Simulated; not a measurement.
The calculation used DFT PBE, scalar-relativistic, plane waves, PAW. Settings: cutoff 420 eV, Γ-centred meshes spaced at most about 0.3 Å⁻¹, and about 0.25 Å⁻¹ or finer for metals (2π included), Gaussian smearing. Spin is collinear in cells that carry moments; the others ran without spin or lost their moments.

All energies are static (0 K, no zero-point motion).

Compare these two cells of Zr₂TiS₄, each relaxed at this level.

A. (no moments)

```yaml
crystal:
  lattice:
    - [6.42585, 0.00000, 0.00000]
    - [0.00000, 11.94208, 0.00000]
    - [0.00000, 0.00000, 3.48927]
  atoms:
    - { symbol: Zr, position: [0.98144, 0.75892, 0.50000] }
    - { symbol: Zr, position: [0.01856, 0.24108, 0.50000] }
    - { symbol: Zr, position: [0.48144, 0.74108, 0.50000] }
    - { symbol: Zr, position: [0.51856, 0.25892, 0.50000] }
    - { symbol: Ti, position: [0.50000, 0.50000, 0.00000] }
    - { symbol: Ti, position: [0.00000, 0.00000, 0.00000] }
    - { symbol: S, position: [0.22897, 0.65634, 0.00000] }
    - { symbol: S, position: [0.77103, 0.34366, 0.00000] }
    - { symbol: S, position: [0.26755, 0.41992, 0.50000] }
    - { symbol: S, position: [0.73245, 0.58008, 0.50000] }
    - { symbol: S, position: [0.72897, 0.84366, 0.00000] }
    - { symbol: S, position: [0.27103, 0.15634, 0.00000] }
    - { symbol: S, position: [0.23245, 0.91992, 0.50000] }
    - { symbol: S, position: [0.76755, 0.08008, 0.50000] }
```

B. (parallel moments up to 0.7 μB)

```yaml
crystal:
  lattice:
    - [0.00000, 5.29565, 5.29565]
    - [5.29565, 0.00000, 5.29565]
    - [5.29565, 5.29565, 0.00000]
  atoms:
    - { symbol: Zr, position: [0.62500, 0.12500, 0.12500] }
    - { symbol: Zr, position: [0.12500, 0.12500, 0.62500] }
    - { symbol: Zr, position: [0.12500, 0.12500, 0.12500] }
    - { symbol: Zr, position: [0.12500, 0.62500, 0.12500] }
    - { symbol: Ti, position: [0.50000, 0.50000, 0.50000] }
    - { symbol: Ti, position: [0.75000, 0.75000, 0.75000] }
    - { symbol: S, position: [0.37202, 0.88393, 0.37202] }
    - { symbol: S, position: [0.88393, 0.37202, 0.37202] }
    - { symbol: S, position: [0.37202, 0.37202, 0.88393] }
    - { symbol: S, position: [0.37202, 0.37202, 0.37202] }
    - { symbol: S, position: [0.87798, 0.87798, 0.36607] }
    - { symbol: S, position: [0.87798, 0.87798, 0.87798] }
    - { symbol: S, position: [0.36607, 0.87798, 0.87798] }
    - { symbol: S, position: [0.87798, 0.36607, 0.87798] }
```

Task: Which form is favoured at zero pressure, and by what margin per atom?

Result: A is lower, by 171 meV/atom. A has space group Pbam (No. 55), 19.1 Å³/atom and no gap on its mesh; B has the spinel type, space group Fd-3m (No. 227), 21.2 Å³/atom and no gap. Counting S atoms around Ti and Zr (those within 1.25 times the shortest such distance or 1.15 times the sum of covalent radii), A has Zr 6, Ti 6 and B has Zr 6, Ti 4. Their magnetic states differ too. The denser one is the lower, and pressure would at first widen the difference. In A, Zr is surrounded by 6 S at 2.51–2.67 Å, 2 Zr at 3.22 Å and 2 Ti at 3.37 Å; Ti has 6 S at 2.49–2.55 Å and 4 Zr at 3.37 Å; S on its first site has 1 Ti at 2.55 Å and 4 Zr at 2.59–2.66 Å; 1 more site not described. In B, around Zr lie 6 S at 2.62 Å; around Ti lie 4 S at 2.35 Å; S is surrounded by 1 Ti at 2.35 Å and 3 Zr at 2.62 Å. Both come from invented guesses.

Another magnetic order may lie lower. Cells relaxed within their symmetry can be saddle points.
